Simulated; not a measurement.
## Relaxing an invented Ga2Te2Pd structure

These are results of an electronic-structure code, DFT PBE, scalar-relativistic, plane waves, PAW, not measurements. Cutoff 420 eV, Gaussian smearing, Γ-centred meshes. Cell and atoms relax first on a coarse mesh, the cell is then made exact in the group found at 0.06 to 0.08 Å, and last on a converged mesh; the steps can't lower the symmetry of their start. No spin polarisation.

The guess for Ga2Te2Pd was proposed by analogy with related compounds (P6_3/mmc, No. 194). Its size is a guess.

```
CELL_PARAMETERS angstrom
4.10000 0.00000 0.00000
-2.05000 3.55070 0.00000
0.00000 0.00000 15.86000
ATOMIC_POSITIONS crystal
Ga 0.00000 0.00000 0.32750
Ga 0.00000 0.00000 0.17250
Ga 0.00000 0.00000 0.82750
Ga 0.00000 0.00000 0.67250
Te 0.33333 0.66667 0.09500
Te 0.33333 0.66667 0.40500
Te 0.66667 0.33333 0.59500
Te 0.66667 0.33333 0.90500
Pd 0.00000 0.00000 0.50000
Pd 0.00000 0.00000 0.00000
```

The zero of energy is the elements' standard structures at the same level; no fitted shifts are applied.

**Question.** Describe the relaxed structure.

**Answer.** The symmetry stays P6_3/mmc (No. 194). The volume per atom grows by 15.5 %, from 23.1 to 26.7 Å³. The shortest distance goes from 2.46 Å (Ga–Ga) to 2.52 Å (Ga–Ga). Conventional cell: a = 4.424 Å, c = 15.730 Å. Around Ga lie 1 Ga at 2.52 Å, 1 Pd at 2.67 Å and 3 Te at 2.81 Å; around Te lie 3 Ga at 2.81 Å and 3 Pd at 2.96 Å; Pd has 2 Ga at 2.67 Å and 6 Te at 2.96 Å.

```cif
data_structure
_symmetry_space_group_name_H-M 'P6_3/mmc'
_symmetry_Int_Tables_number 194
_cell_length_a 4.4243
_cell_length_b 4.4243
_cell_length_c 15.7302
_cell_angle_alpha 90.000
_cell_angle_beta 90.000
_cell_angle_gamma 120.000
_cell_volume 266.65
loop_
_atom_site_label
_atom_site_type_symbol
_atom_site_symmetry_multiplicity
_atom_site_Wyckoff_symbol
_atom_site_fract_x
_atom_site_fract_y
_atom_site_fract_z
_atom_site_occupancy
Ga1 Ga 4 e 0.00000 0.00000 0.32997 1
Te1 Te 4 f 0.33333 0.66667 0.09553 1
Pd1 Pd 2 a 0.00000 0.00000 0.50000 1
```

**Question.** How does it come out in energy, and is it a metal?

**Answer.** The formation energy is −0.17 eV/atom. The gap on the 12×12×2 mesh of the 10-atom cell is 0 eV (the bands overlap slightly).

The last run used Gaussian smearing of 0.10 eV. Spin–orbit coupling, which can matter for Te, is left out. The zero gap may come from the functional, which often closes small gaps, or the cell may be a true semimetal. The reference form of Te is held partly by dispersion forces, which this level lacks. A structure relaxed within its symmetry needn't be a true minimum. Another cell of the same search, in Cmmm, lies 49 meV/atom lower, so this cell isn't the stable form at this level.

Wall-clock times, where recorded: PBE single point (10 atoms), 28 s; PBE cell relaxation (3 runs, 5 to 10 atoms), 27 s to 3.9 min each. They ran on one thread of Intel Xeon Platinum 8488C (Sapphire Rapids). Launch command: `dft run input.yaml --threads 1 --pin off --max-ram 2560MiB --backend cpu --events-out ev --progress --plain --runs-dir out`. The times give a sense of scale, and aren't a controlled comparison. The hosts were shared, and the program was a development build.
